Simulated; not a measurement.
# Dielectric response of LiH (110) films

Aim: the electronic and static ε of rocksalt LiH (110) from films of several thicknesses in a field.

Main program and level: unnamed code; plane-wave DFT, PBE, built-in PAW, in the first sound run; inputs show where later runs differ.

Most raw output is cut from this account.

**1. The starting structure**

The cell holds 10 atoms: 5 Li and 5 H. Its edges and angles: a = 2.885 Å, b = 4.080 Å, c = 23.770 Å, α = 90.0°, β = 90.0°, γ = 90.0°. It derives from LiH (rocksalt LiH). Vacuum lies along c.

**2. Relaxing the film, 10 atoms, units 5**

The structure is relaxed first, because levels and dipoles at a surface follow the positions of the outer atoms.

input.yaml reads:

```yaml
crystal:
  lattice:
    - [2.88499567, 0.0, 0.0]
    - [0.0, 4.08, 0.0]
    - [0.0, 0.0, 23.7699913345]
  atoms:
    - { symbol: Li, position: [0.5, 0.5, 0.3786286614] }
    - { symbol: H, position: [0.5, 0.0, 0.3786286614] }
    - { symbol: Li, position: [0.0, 0.0, 0.4393143307] }
    - { symbol: H, position: [0.0, 0.5, 0.4393143307] }
    - { symbol: Li, position: [0.5, 0.5, 0.5] }
    - { symbol: H, position: [0.5, 0.0, 0.5] }
    - { symbol: Li, position: [0.0, 0.0, 0.5606856693] }
    - { symbol: H, position: [0.0, 0.5, 0.5606856693] }
    - { symbol: Li, position: [0.5, 0.5, 0.6213713386] }
    - { symbol: H, position: [0.5, 0.0, 0.6213713386] }
kpoints:
  mp_grid: { grid: [10, 6, 1] }
hamiltonian:
  xc: pbe
scf:
  occupations: { method: fixed }
  convergence: { dr2_threshold: 1.0e-09 }
efield:
  axis: 3
  dipole_correction: true
  ramp_position: 0.97
  ramp_width: 0.06
relax:
  f_tol: 0.003
  max_steps: 100
output:
  write_potential: true
  write_density: true
  volumetric_format: npy
```

On the command line:

```sh
$ dft run input.yaml --threads 4 --pin off --max-ram 6144MiB --backend cpu --events-out ev --progress --plain --runs-dir out
```

Wall time 11 s (4 threads of Arm Neoverse V1, shared host); peak memory 0.49 GiB; 44 s of CPU time.

The steps of the relaxation:

| step | energy less that of the first step (eV) | largest force component (eV/Å) |
| --- | --- | --- |
| 1 | 0.0000 | 0.5178 |
| 2 | -0.1122 | 0.2398 |
| 3 | -0.1299 | 0.1065 |
| 4 | -0.1343 | 0.0101 |
| 5 | -0.1344 | 0.0008 |

Forces are held to the 4 operations that the run works with; a distortion that breaks them can't arise in this run.

The atoms that moved most (Å):

| atom | dx | dy | dz | length |
| --- | --- | --- | --- | --- |
| Li9 | 0.000 | 0.000 | -0.210 | 0.210 |
| Li1 | 0.000 | 0.000 | 0.210 | 0.210 |
| H10 | 0.000 | 0.000 | -0.101 | 0.101 |
| H2 | 0.000 | 0.000 | 0.101 | 0.101 |
| Li7 | 0.000 | 0.000 | 0.054 | 0.054 |
| Li3 | 0.000 | 0.000 | -0.054 | 0.054 |
| H8 | 0.000 | 0.000 | 0.005 | 0.005 |
| H4 | 0.000 | 0.000 | -0.005 | 0.005 |

This step gave:

```yaml
gap_on_the_k_mesh: 2.972 eV
dipole_along_the_normal: 1.40e-8 e·Å
ionisation_energy_upper_face: 4.194 eV
electron_affinity_upper_face: 1.223 eV
```

Running mean over 1.442 Å of the planar mean; the ramp of the sawtooth is left out. Electron's electrostatic potential energy less the highest filled level against z:

z (Å), electron's electrostatic potential energy less the highest filled level (eV) and a bar from the least value:
```
      3.0       4.19 ##############################
      3.5       4.19 ##############################
      4.0       4.19 ##############################
      4.5       4.19 ##############################
      5.0       4.19 ##############################
      5.5       4.19 ##############################
      6.0       4.19 ##############################
      6.5       4.17 ##############################
      7.0       4.12 ##############################
      7.5       3.95 #############################
      8.0       3.33 #########################
      8.5       1.43 ###############
      9.0      -0.22 ######
      9.5      -1.13 #
     10.0      -1.28 #
     10.5      -0.72 ####
     11.0      -0.44 #####
     11.5      -0.44 #####
     12.0      -0.48 #####
     12.5      -0.41 #####
     13.0      -0.54 #####
     13.5      -0.96 ##
     14.0      -1.39 
     14.5      -0.74 ###
     15.0       0.37 #########
     15.5       2.44 #####################
     16.0       3.71 ###########################
     16.5       4.06 #############################
     17.0       4.15 ##############################
     17.5       4.18 ##############################
     18.0       4.19 ##############################
     18.5       4.19 ##############################
     19.0       4.19 ##############################
     19.5       4.19 ##############################
     20.0       4.19 ##############################
     20.5       4.19 ##############################
```

The relaxation took 5 steps and lowered the energy by 0.13 eV; the largest force on the free atoms ends at 8.2e-4 eV/Å.

The gap is 2.97 eV, with the valence edge 4.19 eV and the conduction edge 1.22 eV under the upper vacuum level.

**3. The relaxed film, single point, 10 atoms, units 5**

The film was relaxed beforehand; a single point on the relaxed positions gives its levels and potential.

input.yaml, the sections that differ from step 2:

```yaml
crystal:
  lattice:
    - [2.88499567, 0.0, 0.0]
    - [0.0, 4.08, 0.0]
    - [0.0, 0.0, 23.7699913345]
  atoms:
    - { symbol: Li, position: [0.5, 0.5, 0.3874573101] }
    - { symbol: H, position: [0.5, 0.0, 0.3828863182] }
    - { symbol: Li, position: [0.0, 0.0, 0.4370502751] }
    - { symbol: H, position: [0.0, 0.5, 0.439103655] }
    - { symbol: Li, position: [0.5, 0.5, 0.4999999984] }
    - { symbol: H, position: [0.5, 0.0, 0.499999999] }
    - { symbol: Li, position: [0.0, 0.0, 0.5629497275] }
    - { symbol: H, position: [0.0, 0.5, 0.5608963476] }
    - { symbol: Li, position: [0.5, 0.5, 0.6125426878] }
    - { symbol: H, position: [0.5, 0.0, 0.6171136814] }
output:
  eigenvalues: true
  write_potential: true
  write_density: true
  volumetric_format: npy
# kpoints, hamiltonian, scf, efield: as in step 2
# relax: removed
```

The job ended after 4.3 s (4 threads; peak memory 0.52 GiB; 16 s of CPU time).

This step gave:

- gap on the k-mesh: 2.971 eV
- dipole along the normal: 2.47e-6 e·Å

Running mean over 1.442 Å of the planar mean; the ramp of the sawtooth is left out. Table of electron's electrostatic potential energy less the highest filled level by z:

z (Å), electron's electrostatic potential energy less the highest filled level (eV) and a bar from the least value:
```
        3       4.19 ##############################
        4       4.19 ##############################
        5       4.19 ##############################
        6       4.19 ##############################
        7       4.12 ##############################
        8       3.33 #########################
        9      -0.22 ######
       10      -1.28 #
       11      -0.45 #####
       12      -0.48 #####
       13      -0.54 #####
       14      -1.39 
       15       0.37 #########
       16       3.71 ###########################
       17       4.15 ##############################
       18       4.19 ##############################
       19       4.19 ##############################
       20       4.19 ##############################
```

The gap is 2.97 eV, with the valence edge 4.19 eV and the conduction edge 1.22 eV under the upper vacuum level.

**4. Atoms held, 10 atoms, units 5, field 0.05 V/Å**

A sawtooth potential applies the field, turning back in the middle of the vacuum. With the dipole correction the typed value is the field outside the slab. The induced dipole is small, so the SCF threshold is tight.

Edit input.yaml of step 3 so:

```diff
@@ -22,3 +22,3 @@
   occupations: { method: fixed }
-  convergence: { dr2_threshold: 1.0e-09 }
+  convergence: { dr2_threshold: 1.0e-10 }
 efield:
@@ -28,4 +28,4 @@
   ramp_width: 0.06
+  amplitude: 0.05
 output:
-  eigenvalues: true
   write_potential: true
```

It took 4.7 s on 4 threads; peak memory 0.51 GiB.

Numbers from this step:

```
dipole along the normal : 0.01991 e·Å
```

The dipole is 0.0199 e·Å, and the gap on the mesh 2.971 eV.

**5. Atoms held, 10 atoms, units 5, field -0.05 V/Å**

Edit input.yaml of step 4 so:

```diff
@@ -28,3 +28,3 @@
   ramp_width: 0.06
-  amplitude: 0.05
+  amplitude: -0.05
 output:
```

The job ended after 4.7 s (4 threads; peak memory 0.51 GiB).

The dipole is -0.0199 e·Å, and the gap on the mesh 2.971 eV.

**6. Response with the atoms held, 10 atoms, units 5**

This step: plane-wave DFT, PBE, built-in PAW; response to a field along the normal, atoms held.

The two fields give this film's response with the atoms held: the electronic part.

Numbers from this step:

```yaml
equivalent_conductor_thickness_p_eps_0ae: 6.122 Å
distance_between_the_outer_atoms: 5.568 Å
thickness: 7.213 Å
```

Local field over the applied field, running mean. From the potentials at -0.05 and 0.05 V/Å; running mean over 1.442 Å, taken twice. Table of local field over applied field by z:

z (Å), local field over applied field and a bar from the least value:
```
      4.5      0.999 ##############################
      5.0      0.997 ##############################
      5.5      0.993 ##############################
      6.0      0.981 #############################
      6.5      0.954 ############################
      7.0      0.896 ##########################
      7.5      0.787 ######################
      8.0      0.622 ################
      8.5      0.433 #########
      9.0      0.283 ###
      9.5      0.212 
     10.0      0.211 
     10.5      0.233 #
     11.0      0.244 #
     11.5      0.239 #
     12.0      0.236 #
     12.5      0.242 #
     13.0      0.241 #
     13.5      0.223 #
     14.0      0.206 
     14.5      0.234 #
     15.0      0.343 #####
     15.5      0.519 ############
     16.0      0.703 ###################
     16.5      0.845 ########################
     17.0      0.928 ###########################
     17.5      0.970 #############################
     18.0      0.988 ##############################
     18.5      0.995 ##############################
     19.0      0.998 ##############################
     19.5      0.999 ##############################
```

The induced electron density oscillates, so the rows of the table below give means over windows of 0.5 Å about each position, cut where the curve ends. Its maxima inside the range that stand out by 2 % of the span (Å: e/Å³ per V/Å): 8.47: 0.00311, 10.25: -1.3e-4, 11.59: 9.0e-4, 13.22: 6.6e-4, 14.11: 8.3e-4. Its minima: 9.66: -8.3e-4, 10.55: -6.6e-4, 12.18: -9.0e-4, 13.52: 1.3e-4, 15.30: -0.00311.

Electrons, planar mean, per unit field. The induced electron density by z; means over each step:

| z (Å) | induced electron density (e/Å³ per V/Å) |
| --- | --- |
| 4.5 | 5.6e-6 |
| 5.0 | 1.6e-5 |
| 5.5 | 4.5e-5 |
| 6.0 | 1.2e-4 |
| 6.5 | 2.9e-4 |
| 7.0 | 6.7e-4 |
| 7.5 | 0.00142 |
| 8.0 | 0.00249 |
| 8.5 | 0.00298 |
| 9.0 | 0.00148 |
| 9.5 | -6.0e-4 |
| 10.0 | -3.6e-4 |
| 10.5 | -4.8e-4 |
| 11.0 | 2.0e-5 |
| 11.5 | 7.7e-4 |
| 12.0 | -3.5e-4 |
| 12.5 | -5.7e-4 |
| 13.0 | 4.1e-4 |
| 13.5 | 2.9e-4 |
| 14.0 | 6.4e-4 |
| 14.5 | -1.2e-4 |
| 15.0 | -0.00247 |
| 15.5 | -0.00292 |
| 16.0 | -0.00198 |
| 16.5 | -0.00103 |
| 17.0 | -4.7e-4 |
| 17.5 | -1.9e-4 |
| 18.0 | -7.6e-5 |
| 18.5 | -2.8e-5 |
| 19.0 | -1.0e-5 |
| 19.5 | -4.0e-6 |

By hand: between -0.05 and 0.05 V/Å the dipole changes by 0.03982 e·Å, a slope of 0.3982 e·Å²/V. A perfect conductor of thickness t has p = ε₀AEt, so t = 180.95 × 0.3982 / 11.771 = 6.12 Å (e/ε₀ = 180.95 V·Å, A in Å²).

The induced dipole is that of a conductor 6.12 Å thick.

**7. Field on, atoms free, 10 atoms, field 0.05 V/Å**

This step: plane-wave DFT, PBE, built-in PAW.

Now the atoms may follow the field. A weak field makes forces of meV/Å to tens of meV/Å, so the force tolerance is set well below the usual one.

Edit input.yaml of step 5 so:

```diff
@@ -28,3 +28,6 @@
   ramp_width: 0.06
-  amplitude: -0.05
+  amplitude: 0.05
+relax:
+  f_tol: 0.0006
+  max_steps: 70
 output:
```

The job ended after 12 s (4 threads; peak memory 0.48 GiB; 44 s of CPU time).

No atom moved by 0.005 Å in the relaxation.

Numbers from this step:

```
gap on the k-mesh       : 2.972 eV
dipole along the normal : 0.02503 e·Å
```

The relaxation took 5 steps and lowered the energy by 1.3e-4 eV; the largest force on the free atoms ends at 8.7e-5 eV/Å.

The dipole is 0.0250 e·Å, and the gap on the mesh 2.972 eV.

**8. Field on, atoms free, 10 atoms, field -0.05 V/Å**

The opposite sign, again from the field-free geometry; the difference of the two cancels what relaxes without a field.

Edit input.yaml of step 7 so:

```diff
@@ -28,3 +28,3 @@
   ramp_width: 0.06
-  amplitude: 0.05
+  amplitude: -0.05
 relax:
```

The job ended after 12 s (4 threads; peak memory 0.48 GiB).

No atom moved by 0.005 Å in the relaxation.

The relaxation took 5 steps and lowered the energy by 1.3e-4 eV; the largest force on the free atoms ends at 8.7e-5 eV/Å.

The dipole is -0.0250 e·Å, and the gap on the mesh 2.972 eV.

**9. Response with the atoms relaxed, 10 atoms, units 5**

This step: plane-wave DFT, PBE, built-in PAW; response to a field along the normal, atoms relaxed.

The two relaxed runs give the static response.

This step gave:

- equivalent conductor thickness p/(ε₀AE): 7.696 Å

Local field over the applied field, running mean. From the potentials at -0.05 and 0.05 V/Å; running mean over 1.442 Å, taken twice. The local field over applied field by z:

| z (Å) | local field over applied field |
| --- | --- |
| 4.5 | 0.999 |
| 5.0 | 0.998 |
| 5.5 | 0.994 |
| 6.0 | 0.983 |
| 6.5 | 0.957 |
| 7.0 | 0.895 |
| 7.5 | 0.758 |
| 8.0 | 0.540 |
| 8.5 | 0.214 |
| 9.0 | -0.0167 |
| 9.5 | -0.118 |
| 10.0 | 0.0548 |
| 10.5 | 0.152 |
| 11.0 | 0.162 |
| 11.5 | 0.00558 |
| 12.0 | -0.0150 |
| 12.5 | 0.0721 |
| 13.0 | 0.183 |
| 13.5 | 0.121 |
| 14.0 | -0.0356 |
| 14.5 | -0.0947 |
| 15.0 | 0.0609 |
| 15.5 | 0.367 |
| 16.0 | 0.648 |
| 16.5 | 0.838 |
| 17.0 | 0.930 |
| 17.5 | 0.972 |
| 18.0 | 0.989 |
| 18.5 | 0.996 |
| 19.0 | 0.999 |
| 19.5 | 0.999 |

The induced dipole is that of a conductor 7.70 Å thick.

**10. Relaxing the film, 16 atoms, units 8**

This step: plane-wave DFT, PBE, built-in PAW.

System of this step: LiH (110), 8 units. The cell holds 16 atoms: 8 Li and 8 H. Its edges and angles: a = 2.885 Å, b = 4.080 Å, c = 28.097 Å, α = 90.0°, β = 90.0°, γ = 90.0°. It derives from LiH (rocksalt LiH). Vacuum lies along c.

The next thickness, treated alike, so that differences show the interior and the faces cancel.

input.yaml reads:

```yaml
crystal:
  lattice:
    - [2.88499567, 0.0, 0.0]
    - [0.0, 4.08, 0.0]
    - [0.0, 0.0, 28.0974848353]
  atoms:
    - { symbol: Li, position: [0.5, 0.5, 0.320313368] }
    - { symbol: H, position: [0.5, 0.0, 0.320313368] }
    - { symbol: Li, position: [0.0, 0.0, 0.3716524057] }
    - { symbol: H, position: [0.0, 0.5, 0.3716524057] }
    - { symbol: Li, position: [0.5, 0.5, 0.4229914434] }
    - { symbol: H, position: [0.5, 0.0, 0.4229914434] }
    - { symbol: Li, position: [0.0, 0.0, 0.4743304811] }
    - { symbol: H, position: [0.0, 0.5, 0.4743304811] }
    - { symbol: Li, position: [0.5, 0.5, 0.5256695189] }
    - { symbol: H, position: [0.5, 0.0, 0.5256695189] }
    - { symbol: Li, position: [0.0, 0.0, 0.5770085566] }
    - { symbol: H, position: [0.0, 0.5, 0.5770085566] }
    - { symbol: Li, position: [0.5, 0.5, 0.6283475943] }
    - { symbol: H, position: [0.5, 0.0, 0.6283475943] }
    - { symbol: Li, position: [0.0, 0.0, 0.679686632] }
    - { symbol: H, position: [0.0, 0.5, 0.679686632] }
kpoints:
  mp_grid: { grid: [10, 6, 1] }
hamiltonian:
  xc: pbe
scf:
  occupations: { method: fixed }
  convergence: { dr2_threshold: 1.0e-09 }
efield:
  axis: 3
  dipole_correction: true
  ramp_position: 0.97
  ramp_width: 0.06
relax:
  f_tol: 0.003
  max_steps: 100
output:
  write_potential: true
  write_density: true
  volumetric_format: npy
```

Wall time 21 s (4 threads); peak memory 0.66 GiB.

Step by step:

| step | energy less that of the first step (eV) | largest force component (eV/Å) |
| --- | --- | --- |
| 1 | 0.0000 | 0.5210 |
| 2 | -0.1211 | 0.2421 |
| 3 | -0.1514 | 0.1086 |
| 4 | -0.1571 | 0.0173 |
| 5 | -0.1574 | 0.0017 |

The run keeps the 4 symmetry operations that it works with, so distortions that break them were not tested.

The atoms that moved most (Å):

| atom | dx | dy | dz | length |
| --- | --- | --- | --- | --- |
| Li15 | 0.000 | 0.000 | -0.263 | 0.263 |
| Li1 | 0.000 | 0.000 | 0.263 | 0.263 |
| H16 | 0.000 | 0.000 | -0.147 | 0.147 |
| H2 | 0.000 | 0.000 | 0.147 | 0.147 |
| Li5 | 0.000 | 0.000 | 0.084 | 0.084 |
| Li11 | 0.000 | 0.000 | -0.084 | 0.084 |
| H12 | 0.000 | 0.000 | -0.054 | 0.054 |
| H6 | 0.000 | 0.000 | 0.054 | 0.054 |

The relaxation took 5 steps and lowered the energy by 0.16 eV; the largest force on the free atoms ends at 0.0017 eV/Å.

The gap is 3.07 eV, with the valence edge 4.50 eV and the conduction edge 1.43 eV under the upper vacuum level.

**11. The relaxed film, single point, 16 atoms, units 8**

input.yaml reads:

```yaml
crystal:
  lattice:
    - [2.88499567, 0.0, 0.0]
    - [0.0, 4.08, 0.0]
    - [0.0, 0.0, 28.0974848353]
  atoms:
    - { symbol: Li, position: [0.5, 0.5, 0.3296691002] }
    - { symbol: H, position: [0.5, 0.0, 0.3255532015] }
    - { symbol: Li, position: [0.0, 0.0, 0.3705860789] }
    - { symbol: H, position: [0.0, 0.5, 0.3728208365] }
    - { symbol: Li, position: [0.5, 0.5, 0.4259926861] }
    - { symbol: H, position: [0.5, 0.0, 0.4249003103] }
    - { symbol: Li, position: [0.0, 0.0, 0.4739188935] }
    - { symbol: H, position: [0.0, 0.5, 0.4745887504] }
    - { symbol: Li, position: [0.5, 0.5, 0.5260811096] }
    - { symbol: H, position: [0.5, 0.0, 0.5254112488] }
    - { symbol: Li, position: [0.0, 0.0, 0.5740073158] }
    - { symbol: H, position: [0.0, 0.5, 0.5750996894] }
    - { symbol: Li, position: [0.5, 0.5, 0.6294139222] }
    - { symbol: H, position: [0.5, 0.0, 0.6271791598] }
    - { symbol: Li, position: [0.0, 0.0, 0.6703308994] }
    - { symbol: H, position: [0.0, 0.5, 0.6744467974] }
kpoints:
  mp_grid: { grid: [10, 6, 1] }
hamiltonian:
  xc: pbe
scf:
  occupations: { method: fixed }
  convergence: { dr2_threshold: 1.0e-09 }
efield:
  axis: 3
  dipole_correction: true
  ramp_position: 0.97
  ramp_width: 0.06
output:
  eigenvalues: true
  write_potential: true
  write_density: true
  volumetric_format: npy
  elf: true
```

Wall time 8.1 s (4 threads); peak memory 0.73 GiB; 31 s of CPU time.

The gap is 3.07 eV, with the valence edge 4.50 eV and the conduction edge 1.43 eV under the upper vacuum level.

**12. Single point, 16 atoms, units 8, field 0.05 V/Å**

Edit input.yaml of step 11 so:

```diff
@@ -28,3 +28,3 @@
   occupations: { method: fixed }
-  convergence: { dr2_threshold: 1.0e-09 }
+  convergence: { dr2_threshold: 1.0e-10 }
 efield:
@@ -34,4 +34,4 @@
   ramp_width: 0.06
+  amplitude: 0.05
 output:
-  eigenvalues: true
   write_potential: true
@@ -39,2 +39 @@
   volumetric_format: npy
-  elf: true
```

Elapsed: 8.8 s, on 4 threads; peak memory 0.71 GiB; 34 s of CPU time.

The dipole is 0.0304 e·Å, and the gap on the mesh 3.068 eV.

**13. Single point, 16 atoms, units 8, field -0.05 V/Å**

Edit input.yaml of step 12 so:

```diff
@@ -34,3 +34,3 @@
   ramp_width: 0.06
-  amplitude: 0.05
+  amplitude: -0.05
 output:
```

It took 8.8 s on 4 threads; peak memory 0.71 GiB.

The dipole is -0.0304 e·Å, and the gap on the mesh 3.068 eV.

[end of part 1 of 3]

[Logs are printed without paths, hosts, clocks, repeated set-up lines and the standing remarks that a program may print on its own settings, such as how far it seeks lower states.]

[Hosts, paths, dates, database ids (printed as entryN), source tags and the programs' standing remarks are cut or masked in the printed files.]

[Maps of the electrostatic potential energy from the program leave out the sawtooth potential of an applied field or a dipole correction, so their vacuum need not be flat; planar profiles and work functions include it.]
